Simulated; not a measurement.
# Computed properties of ZrSSe (Janus 1T monolayer)

All numbers come from a PAW code. No magnetic order. The prototype was imposed, so other structures may be more stable.

Structure: ZrSSe (Janus 1T monolayer), at its r2SCAN minimum. In-plane lattice: a = 3.751 Å, b = 3.751 Å, γ = 120.0°; thickness between the outer nuclei 2.99 Å. Around Zr lie 3 S at 2.57 Å and 3 Se at 2.70 Å; around S lie 3 Zr at 2.57 Å; around Se lie 3 Zr at 2.70 Å.

```yaml
crystal:
  lattice:
    - [3.75082, 0.00000, 0.00000]
    - [-1.87541, 3.24830, 0.00000]
    - [0.00000, 0.00000, 30.62549]
  atoms:
    - { symbol: Zr, position: [0.00000, 0.00000, 0.29643] }
    - { symbol: S, position: [0.33333, 0.66667, 0.34145] }
    - { symbol: Se, position: [0.66667, 0.33333, 0.24374] }
```
Periodic in the plane only; c spans the vacuum.

Relaxed lattice by functional, symmetry kept:
```
functional   k mesh  a (Å)  thickness (Å)
       PBE    6×6×1  3.748           3.02
    r2SCAN  12×12×1  3.751           2.99
    PBEsol  12×12×1  3.685           3.02
       LDA  12×12×1  3.657           3.01
     HSE06    6×6×1  3.738           2.99
```

Band edges at fixed r2SCAN geometry:
```
    level   k mesh  gap (eV)      kind  edges  least direct gap (eV)
      LDA  12×12×1      0.72  indirect  Γ → M                   1.20
      PBE  12×12×1      0.82  indirect  Γ → M                   1.29
  PBE+SOC  12×12×1      0.70  indirect  Γ → M                   1.18
   r2SCAN  12×12×1      1.13  indirect  Γ → M                   1.60
  r2SCANh    6×6×1      1.63  indirect  Γ → M                   2.13
    HSE06    6×6×1      1.53  indirect  Γ → M                   2.09
HSE06+SOC    6×6×1      1.40  indirect  Γ → M                   1.95
     PBE0    6×6×1      2.19  indirect  Γ → M                   2.75
```
PBE, PBE+SOC: smearing of 0.02 eV; the others have fixed occupations.
Wave cutoffs: 420 eV, 500 eV (r2SCAN, r2SCANh). Set aside, since their points miss a band edge that the other levels read or their mesh is too coarse: LC-ωPBE.

With HSE06 the valence top lies at Γ and the conduction bottom at M, 1.53 eV higher; the smallest vertical gap, at Γ, is 2.09 eV. Spin-orbit coupling changes the PBE gap by -0.11 eV, to 0.70 eV. Spin-orbit coupling changes the HSE06 gap by -0.13 eV, to 1.40 eV.

r2SCAN covers 44 % of the step from PBE to HSE06. For gaps to 0.1 eV, spin-orbit coupling (up to 0.14 eV here) has to be included. Among these functionals the gap stays indirect.

Only the levels marked +SOC include spin-orbit coupling.

The meshes of the hybrids are coarse, so their gaps aren't converged to the digits shown.

Run times: 13 timed runs behind this (inputs of 3 atoms) took 7.3 to 97 s of wall time each (median 18 s), on 2 threads of AMD EPYC 7R13 (Zen 3), plus one NVIDIA H100 GPU for 10 of the runs. Among them: LDA single point, 7.3 s on 2 threads; r2SCAN relaxation, 11 s on one NVIDIA H100 GPU, with 2 threads; PBE relaxation, 13 s on one NVIDIA H100 GPU, with 2 threads; PBEsol relaxation, 20 s on one NVIDIA H100 GPU, with 2 threads; r2SCANh single point, 41 s on one NVIDIA H100 GPU, with 2 threads; HSE06 relaxation, 97 s on one NVIDIA H100 GPU, with 2 threads. This isn't a like-for-like benchmark. The hosts were shared, so the times are rough. The program was a development build.
